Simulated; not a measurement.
# LaSe: the cost of one run

Program: an electronic-structure code. Level of theory: DFT PBE, scalar-relativistic, plane waves, PAW. These are calculated values, not measurements.

**1. The structure to begin with**

It takes space group Fm-3m (No. 225, cubic). The conventional cell has a = 6.070 Å, b = 6.070 Å, c = 6.070 Å, α = 90.00°, β = 90.00°, γ = 90.00°. La (site symmetry m-3m) has 6 Se at 3.04 Å as nearest neighbours. Se (site symmetry m-3m) has 6 La at 3.04 Å as nearest neighbours.

Coordinates:

```
La Se
1.0
     0.00000    3.03500    3.03500
     3.03500    0.00000    3.03500
     3.03500    3.03500    0.00000
La Se
1 1
Cartesian
  0.0000 0.0000 0.0000
  3.0350 3.0350 3.0350
```

**2. Relaxing cell and atoms: LaSe, no spin**

Contents of input.yaml:

```yaml
crystal:
  lattice:
    - [0.0, 3.035, 3.035]
    - [3.035, 0.0, 3.035]
    - [3.035, 3.035, 0.0]
  atoms:
    - { symbol: La, position: [0.0, 0.0, 0.0] }
    - { symbol: Se, position: [0.5, 0.5, 0.5] }
scf:
  occupations: { method: fermi_dirac, width: 0.05 }
output:
  forces: true
  stress: true
  eigenvalues: true
  dos: { method: tetrahedron, nscf_kmesh: { grid: [32, 32, 32] }, de: 0.02 }
  write_density: true
  write_potential: true
  elf: true
  volumetric_format: npy
hamiltonian:
  xc: pbe
relax:
  f_tol: 0.005
  max_steps: 60
  cell: { stress_tol: 0.03 }
kpoints:
  mp_grid: { grid: [20, 20, 20] }
```

Command:

```sh
> dft run input.yaml --threads 4 --pin off --max-ram 8192MiB --backend cpu --events-out ev --progress --plain --runs-dir out
```

**Question.** How long does this run take on 4 threads of Intel Xeon Platinum 8488C (Sapphire Rapids), shared host, and how much memory does it need?

About 17 s, with a peak of 0.87 GiB.
